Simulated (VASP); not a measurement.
# NbAs: training a machine-learned force field on the fly

NbAs, I4_1md (no. 109), 32 atoms in the cell. PBE, on-the-fly training of a machine-learned force field; PAW potentials Nb_pv, As (PBE set).

Ensemble: NpT.

## Input

INCAR.step1:
```
SYSTEM = NbAs
  GGA = PE
  PREC = Normal
  ENCUT = 280
  EDIFF = 1E-5
  NELM = 60
  ALGO = Fast
  LREAL = Auto
  LASPH = .True.
  ISMEAR = -1
  SIGMA = 0.06
  ISYM = 0
  LWAVE = .False.
  LCHARG = .False.
  IBRION = 0
  NSW = 2500
  POTIM = 3.0
  TEBEG = 210
  TEEND = 910
  MDALGO = 3
  ISIF = 3
  LANGEVIN_GAMMA = 10 10
  LANGEVIN_GAMMA_L = 10
  PMASS = 100
  RANDOM_SEED = 712103 0 0
  ML_LMLFF = .True.
  ML_MODE = train
  KPAR = 2
  NCORE = 4
```

INCAR.step2:
```
SYSTEM = NbAs
  GGA = PE
  PREC = Normal
  ENCUT = 280
  EDIFF = 1E-5
  NELM = 60
  ALGO = Fast
  LREAL = Auto
  LASPH = .True.
  ISMEAR = -1
  SIGMA = 0.06
  ISYM = 0
  LWAVE = .False.
  LCHARG = .False.
  ML_LMLFF = .True.
  ML_MODE = refit
  KPAR = 2
  NCORE = 4
```

KPOINTS:
```
k-points
0
Monkhorst-Pack
  2 2 1
```

POSCAR:
```
NbAs
1.0
    6.9034000000      0.0000000000      0.0000000000
    0.0000000000      6.9034000000      0.0000000000
    0.0000000000      0.0000000000     11.6800000000
Nb As
16 16
Direct
    0.0000000000      0.2500000000      0.7500000000
    0.0000000000      0.7500000000      0.7500000000
    0.5000000000      0.2500000000      0.7500000000
    0.5000000000      0.7500000000      0.7500000000
    0.2500000000      0.2500000000      0.0000000000
    0.2500000000      0.7500000000      0.0000000000
    0.7500000000      0.2500000000      0.0000000000
    0.7500000000      0.7500000000      0.0000000000
    0.2500000000      0.0000000000      0.2500000000
    0.2500000000      0.5000000000      0.2500000000
    0.7500000000      0.0000000000      0.2500000000
    0.7500000000      0.5000000000      0.2500000000
    0.0000000000      0.0000000000      0.5000000000
    0.0000000000      0.5000000000      0.5000000000
    0.5000000000      0.0000000000      0.5000000000
    0.5000000000      0.5000000000      0.5000000000
    0.0000000000      0.2500000000      0.1660000000
    0.0000000000      0.7500000000      0.1660000000
    0.5000000000      0.2500000000      0.1660000000
    0.5000000000      0.7500000000      0.1660000000
    0.0000000000      0.0000000000      0.9160000000
    0.0000000000      0.5000000000      0.9160000000
    0.5000000000      0.0000000000      0.9160000000
    0.5000000000      0.5000000000      0.9160000000
    0.2500000000      0.0000000000      0.6660000000
    0.2500000000      0.5000000000      0.6660000000
    0.7500000000      0.0000000000      0.6660000000
    0.7500000000      0.5000000000      0.6660000000
    0.2500000000      0.2500000000      0.4160000000
    0.2500000000      0.7500000000      0.4160000000
    0.7500000000      0.2500000000      0.4160000000
    0.7500000000      0.7500000000      0.4160000000
```

Commands (each step's output is kept before the next begins):
```
cat potpaw_PBE.64/Nb_pv/POTCAR potpaw_PBE.64/As/POTCAR > POTCAR
cp INCAR.step1 INCAR
mpirun -np 8 vasp_std > vasp.out
cp ML_ABN ../ML_AB1
cp ML_FFN ../ML_FFB
cp ML_ABN ML_AB
cp INCAR.step2 INCAR
mpirun -np 8 vasp_std > vasp.out
cp ML_FFN ../ML_FF
```

## Result

- Force error on the training data (eV/Å): 0.0230
- Energy error on the training data (eV/atom): 0.00030
- Steps with first-principles forces: 169
- Steps in all: 2500

Stages of the training:

| From (K) | To (K) | Steps | With first-principles forces | Force error (eV/Å) |
|---|---|---|---|---|
| 210 | 910 | 2500 | 169 | 0.0258 |

The force field was trained in 2500 steps, 169 of them with a first-principles calculation.

VASP 6.6.1 took 1702 s on 8 cores (Intel Xeon 6975P-C (Granite Rapids)), a shared host.
